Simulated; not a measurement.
Single points with PBE, PAW, spin-restricted, at the geometries given.

Task: Rank them by the largest force on an atom, smallest first.
A.
ZnAg (420 eV, 11×11×11 mesh on the cell that ran, as a rule the primitive one, fermi-dirac 0.0525 eV)
```
Ag Zn
1.0
     3.15898    0.00000    0.00000
     0.00000    3.15898    0.00000
     0.00000    0.00000    3.15898
Ag Zn
1 1
Cartesian
  0.0000 0.0000 0.0000
  1.5795 1.5795 1.5795
```
B.
HgF4 (420 eV, 7×7×7 mesh on the cell that ran, as a rule the primitive one, cold 0.037 eV)
```cif
data_structure
_symmetry_space_group_name_H-M 'I4/mmm'
_symmetry_Int_Tables_number 139
_cell_length_a 4.1661
_cell_length_b 4.1661
_cell_length_c 7.8770
_cell_angle_alpha 90.000
_cell_angle_beta 90.000
_cell_angle_gamma 90.000
_cell_volume 136.71
loop_
_atom_site_label
_atom_site_type_symbol
_atom_site_symmetry_multiplicity
_atom_site_Wyckoff_symbol
_atom_site_fract_x
_atom_site_fract_y
_atom_site_fract_z
_atom_site_occupancy
F1 F 4 e 0.50000 0.50000 0.74500 1
F2 F 4 c 0.00000 0.50000 0.00000 1
Hg1 Hg 2 a 0.00000 0.00000 0.00000 1
```
C.
AlAgSe2 (420 eV, 5×5×5 mesh on the cell that ran, as a rule the primitive one, fermi-dirac 0.1 eV)
Space group I-42d (No. 122). a = 5.874 Å, b = 5.874 Å, c = 10.583 Å, α = 90.00°, β = 90.00°, γ = 90.00°
```csv
atom,site,symmetry,x,y,z
Ag,4a,-4..,0.0000,0.0000,0.0000
Al,4b,-4..,0.5000,0.5000,0.0000
Se,8d,.2.,0.8000,0.7500,0.6250
```

Result: A (0.00 eV/Å), B (0.30 eV/Å), C (1.12 eV/Å).

Origins: HgF4, a known structure type with other elements, at an estimated volume; AlAgSe2, a known structure type with other elements, at an estimated volume; ZnAg, a known structure type with other elements, at an estimated volume. Caveats for one or more cells: many states at the Fermi level without spin polarisation, so a magnetic state may lie lower.

Timing: 3 timed runs behind this (inputs of 2 to 8 atoms) took 12 s to 1.9 min of wall time each, on one thread (processor not recorded). The program was a development build.
